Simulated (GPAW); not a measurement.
# CuO (P4_2/mmc) in GPAW: settings compared, part 2 of 2

GPAW 26.7.0.

## (4) Band structure, SCAN

Input file run.py:

```python
from ase import Atoms
from ase.dft.bandgap import bandgap
from ase.io import write
from ase.units import GPa
from gpaw import GPAW, PW

atoms = Atoms(['Cu', 'Cu', 'O', 'O'],
              cell=[[3.42205097, 0.0, 0.0],
                    [0.0, 3.42205097, 0.0],
                    [0.0, 0.0, 4.26046148]],
              scaled_positions=[[0.0, 0.5, 0.0],
                                [0.5, 0.0, 0.5],
                                [0.0, 0.0, 0.25],
                                [0.0, 0.0, 0.75]],
              pbc=True)

calc = GPAW(mode=PW(800),
            xc='MGGA_X_SCAN+MGGA_C_SCAN',
            kpts={'size': (6, 6, 5), 'gamma': True},
            occupations={'name': 'fermi-dirac', 'width': 0.05},
            nbands=33,
            convergence={'density': 1e-05, 'energy': 1e-05},
            maxiter=150,
            txt='gpaw.txt')
atoms.calc = calc
energy = atoms.get_potential_energy()
forces = atoms.get_forces()
stress = atoms.get_stress()
calc.write('gs.gpw')
write('result.traj', atoms)
print(f'Energy: {energy:.6f} eV')
print('Forces (eV/A):')
print(forces.round(4))
print('Stress (GPa):', (stress / GPa).round(3))
print('Fermi level:', round(calc.get_fermi_level(), 4), 'eV')
print(f'Gap: {bandgap(calc)[0]:.4f} eV, direct: {bandgap(calc, direct=True)[0]:.4f} eV')

path = atoms.cell.bandpath('GXMGZRAZ,XR,MA', npoints=80, eps=1e-4)
bs_calc = calc.fixed_density(kpts=path, symmetry='off', nbands=47,
                             convergence={'bands': 'CBM+6.0', 'eigenstates': 1e-6}, txt='bands.txt')
bs = bs_calc.band_structure()
bs.write('bs.json')
print(f'Gap on the path: {bandgap(bs_calc)[0]:.4f} eV')
```

Started as:

```bash
$ OMP_NUM_THREADS=1 python run.py
```

The run converged. Its results:

* Free energy: -42.1986 eV
* Pressure: -7.6 GPa
* Band gap along the path: none (metal or under the smearing width)

Stress tensor (GPa, compression positive):
```
-20.36   0.00   0.00
  0.00 -20.36   0.00
  0.00   0.00  18.07
```

Levels at the corners of the path, in eV from the Fermi level:
```tsv
point	band 15	band 16	band 17	band 18	band 19	band 20
Γ	-1.40	0.45	0.65	0.72	0.72	6.49
X	-1.87	-1.83	0.62	1.00	4.04	4.38
M	-1.74	-1.59	-1.59	1.02	1.39	8.36
Γ	-1.40	0.45	0.65	0.72	0.72	6.49
Z	-1.77	-1.77	0.04	0.04	2.46	2.46
R	-1.90	-1.88	-0.75	0.48	4.15	5.47
A	-1.73	-1.73	-1.10	-1.10	3.77	3.77
Z	-1.77	-1.77	0.04	0.04	2.46	2.46
X	-1.87	-1.83	0.62	1.00	4.04	4.38
R	-1.90	-1.88	-0.75	0.48	4.15	5.47
M	-1.74	-1.59	-1.59	1.02	1.39	8.36
A	-1.73	-1.73	-1.10	-1.10	3.77	3.77
```

Caveat: with this Cu data set, volumes or pressures lay over 1.5 % or 2 GPa off other programs in two to four cells of ten; the PAW data sets were made with another functional, which shifts forces and pressure a little; the run has no spin polarisation; semilocal functionals often make such compounds metallic where correlation or magnetic order opens a gap, which also shifts bond lengths.

## (5) Band structure, revPBE

run.py: that of step 4 with these lines changed.

```diff
@@ -17,3 +17,3 @@
 calc = GPAW(mode=PW(800),
-            xc='MGGA_X_SCAN+MGGA_C_SCAN',
+            xc='revPBE',
             kpts={'size': (6, 6, 5), 'gamma': True},
```

Potentials or basis: the program's PAW data sets (release 1.2.1) made for this functional, pw.

Started as:

```bash
$ OMP_NUM_THREADS=1 python run.py
```

gpaw.txt:

```text
__  _  _
 | _ |_)|_||  |
 |__||  | ||/\| - 26.7.0

Input parameters:
  mode=PW(ecut=800.0),
  convergence={'density': 1e-05, 'energy': 1e-05},
  kpts=MonkhorstPack(size=(6, 6, 5), gamma=True),
  maxiter=150,
  nbands=33,
  occupations=Occupations(name='fermi-dirac', width=0.05),
  xc=XC(name='revPBE')

Diagonalizing LCAO Hamiltonian
Converting LCAO to pw mode
   .-------.
  /|       |
 * |       |
 O |       |
 | |       |
 | .-Cu----.
 OCu      /
 *-------*

Atoms  # Å, Bohr magnetons
|   | symbol |        x |        y |        z |    initial magnetic moments |
|---|--------|----------|----------|----------|-----------------------------|
| 0 |     Cu | 0.000000 | 1.711025 | 0.000000 | ( 0.0000,  0.0000,  0.0000) |
| 1 |     Cu | 1.711025 | 0.000000 | 2.130231 | ( 0.0000,  0.0000,  0.0000) |
| 2 |      O | 0.000000 | 0.000000 | 1.065115 | ( 0.0000,  0.0000,  0.0000) |
| 3 |      O | 0.000000 | 0.000000 | 3.195346 | ( 0.0000,  0.0000,  0.0000) |

Unit cell  # Å
| periodic |        x |        y |        z |  lengths |    angles |
[... 168 lines left out ...]
Energy contributions:
  Kinetic:          -3.063124
  Coulomb:          -3.473251
  Zero:              0.600476
  External:          0.000000
  Xc:              -11.213833
  Entropy:          -0.018192
  Spinorbit:         0.000000
  ----------------------------
  Free energy:     -17.167924
  Extrapolated:    -17.158828

dipole moment: (-26.658941, -26.658942, -9.164349)  # |e|*Ang

Fermi level: 4.775
Eigenvalues  # (at kpt = [0.000, 0.000, 0.000])
| band index |      eig [eV] | occ [0-2] |
|------------|---------------|-----------|
|          0 |       -15.319 |     2.000 |
|        ... |               |           |
|          7 |         1.196 |     2.000 |
|          8 |         2.035 |     2.000 |
|          9 |         2.293 |     2.000 |
|         10 |         2.466 |     2.000 |
|         11 |         2.572 |     2.000 |
|         12 |         2.572 |     2.000 |
[... 8 lines left out ...]
|         21 |        14.542 |     0.000 |
|         22 |        16.081 |     0.000 |
|        ... |               |           |
|         32 |        28.310 |     0.000 |

No gap
No difference between direct/indirect transitions

Forces  # eV/Ang
|        x |       y |        z |
|----------|---------|----------|
| -0.00000 | 0.00000 |  0.00000 |  # Cu   0
| -0.00000 | 0.00000 |  0.00000 |  # Cu   1
|  0.00000 | 0.00000 | -0.00002 |  # O    2
|  0.00000 | 0.00000 |  0.00002 |  # O    3

Stress tensor  # eV/Ang^3
|        x |        y |         z |
|----------|----------|-----------|
| 0.063260 | 0.000000 |  0.000000 |
| 0.000000 | 0.063261 |  0.000000 |
| 0.000000 | 0.000000 | -0.159570 |

# Writing to gs.gpw (mode='')
```

Results:

```
Free energy             : -17.1679 eV
Pressure                : 1.8 GPa
Band gap along the path : none (metal or under the smearing width)
```

Levels at the corners of the path, in eV from the Fermi level:
```
point  band 13  band 14  band 15  band 16  band 17  band 18  band 19  band 20  band 21
    Γ    -2.20    -2.17    -1.20     0.44     0.57     0.70     0.70     6.20     7.29
    X    -2.26    -1.75    -1.68    -1.68     0.60     0.96     3.87     4.19     6.59
    M    -2.17    -2.03    -1.74    -1.44    -1.44     0.90     1.33     7.97     7.97
    Γ    -2.20    -2.17    -1.20     0.44     0.57     0.70     0.70     6.20     7.29
    Z    -1.86    -1.86    -1.60    -1.60     0.01     0.01     2.32     2.32     9.89
    R    -2.27    -2.09    -1.80    -1.73    -0.70     0.48     3.98     5.22     6.00
    A    -1.73    -1.73    -1.54    -1.54    -1.11    -1.11     3.63     3.63     8.41
    Z    -1.86    -1.86    -1.60    -1.60     0.01     0.01     2.32     2.32     9.89
    X    -2.26    -1.75    -1.68    -1.68     0.60     0.96     3.87     4.19     6.59
    R    -2.27    -2.09    -1.80    -1.73    -0.70     0.48     3.98     5.22     6.00
    M    -2.17    -2.03    -1.74    -1.44    -1.44     0.90     1.33     7.97     7.97
    A    -1.73    -1.73    -1.54    -1.54    -1.11    -1.11     3.63     3.63     8.41
```

Caveat: with this Cu data set, volumes or pressures lay over 1.5 % or 2 GPa off other programs in two to four cells of ten; the run has no spin polarisation; semilocal functionals often make such compounds metallic where correlation or magnetic order opens a gap, which also shifts bond lengths.

## (6) Band structure, BLYP

run.py: that of step 5 with these lines changed.

```diff
@@ -4,3 +4,5 @@
 from ase.units import GPa
-from gpaw import GPAW, PW
+from gpaw import GPAW, PW, setup_paths
+
+setup_paths.insert(0, '.')
 
@@ -17,3 +19,3 @@
 calc = GPAW(mode=PW(800),
-            xc='revPBE',
+            xc='BLYP',
             kpts={'size': (6, 6, 5), 'gamma': True},
@@ -22,2 +24,3 @@
             convergence={'density': 1e-05, 'energy': 1e-05},
+            eigensolver='davidson',
             maxiter=150,
```

Potentials or basis: PAW data sets generated in the run's folder for this functional, pw.

Started as:

```bash
$ gpaw-setup -f BLYP Cu O
$ OMP_NUM_THREADS=1 python run.py
```

Results (log left out):

```
Free energy             : -17.1696 eV
Pressure                : 2.1 GPa
Band gap along the path : none (metal or under the smearing width)
```

Stress tensor (GPa, compression positive):
```
-10.34   0.00   0.00
  0.00 -10.34   0.00
  0.00   0.00  27.07
```

Levels at the corners of the path, in eV from the Fermi level:
| point | band 14 | band 15 | band 16 | band 17 | band 18 | band 19 | band 20 | band 21 |
| --- | --- | --- | --- | --- | --- | --- | --- | --- |
| Γ | -2.21 | -1.25 | 0.43 | 0.63 | 0.69 | 0.69 | 6.33 | 7.09 |
| X | -1.78 | -1.72 | -1.71 | 0.59 | 0.95 | 3.95 | 4.19 | 6.58 |
| M | -2.07 | -1.75 | -1.48 | -1.48 | 1.04 | 1.31 | 7.84 | 7.84 |
| Γ | -2.21 | -1.25 | 0.43 | 0.63 | 0.69 | 0.69 | 6.33 | 7.09 |
| Z | -1.88 | -1.62 | -1.62 | 0.01 | 0.01 | 2.38 | 2.38 | 9.85 |
| R | -2.13 | -1.83 | -1.77 | -0.71 | 0.47 | 4.10 | 5.24 | 5.86 |
| A | -1.77 | -1.57 | -1.57 | -1.10 | -1.10 | 3.74 | 3.74 | 8.23 |
| Z | -1.88 | -1.62 | -1.62 | 0.01 | 0.01 | 2.38 | 2.38 | 9.85 |
| X | -1.78 | -1.72 | -1.71 | 0.59 | 0.95 | 3.95 | 4.19 | 6.58 |
| R | -2.13 | -1.83 | -1.77 | -0.71 | 0.47 | 4.10 | 5.24 | 5.86 |
| M | -2.07 | -1.75 | -1.48 | -1.48 | 1.04 | 1.31 | 7.84 | 7.84 |
| A | -1.77 | -1.57 | -1.57 | -1.10 | -1.10 | 3.74 | 3.74 | 8.23 |

Caveat: with this Cu data set, volumes or pressures lay over 1.5 % or 2 GPa off other programs in two to four cells of ten; the run has no spin polarisation; semilocal functionals often make such compounds metallic where correlation or magnetic order opens a gap, which also shifts bond lengths.

## (7) The runs side by side

```tsv
level	potentials or basis	older calculator (legacy_gpaw)	eigensolver	pressure (GPa)
RPBE	the program's PAW data sets (release 1.2.1) made for this functional, pw	-	-	3.0
optB88-vdW	GPAW PAW data sets (gpaw-data 1.2.1), pw	yes	-	-
SCAN	GPAW PAW data sets (gpaw-data 1.2.1), pw	-	-	-7.6
revPBE	the program's PAW data sets (release 1.2.1) made for this functional, pw	-	-	1.8
BLYP	PAW data sets generated in the run's folder for this functional, pw	-	davidson	2.1
```

Alike in all rows: task band structure; no spin polarisation; cell as given; k mesh 6 × 6 × 5; cutoff (eV) 800; smearing fermi-dirac 0.05 eV.

Caveats: the run has no spin polarisation; semilocal functionals often make such compounds metallic where correlation or magnetic order opens a gap, which also shifts bond lengths; with this Cu data set, volumes or pressures lay over 1.5 % or 2 GPa off other programs in two to four cells of ten (some runs); the PAW data sets were made with another functional, which shifts forces and pressure a little (some runs).

Absolute energies hang on the potentials; compare differences alone.
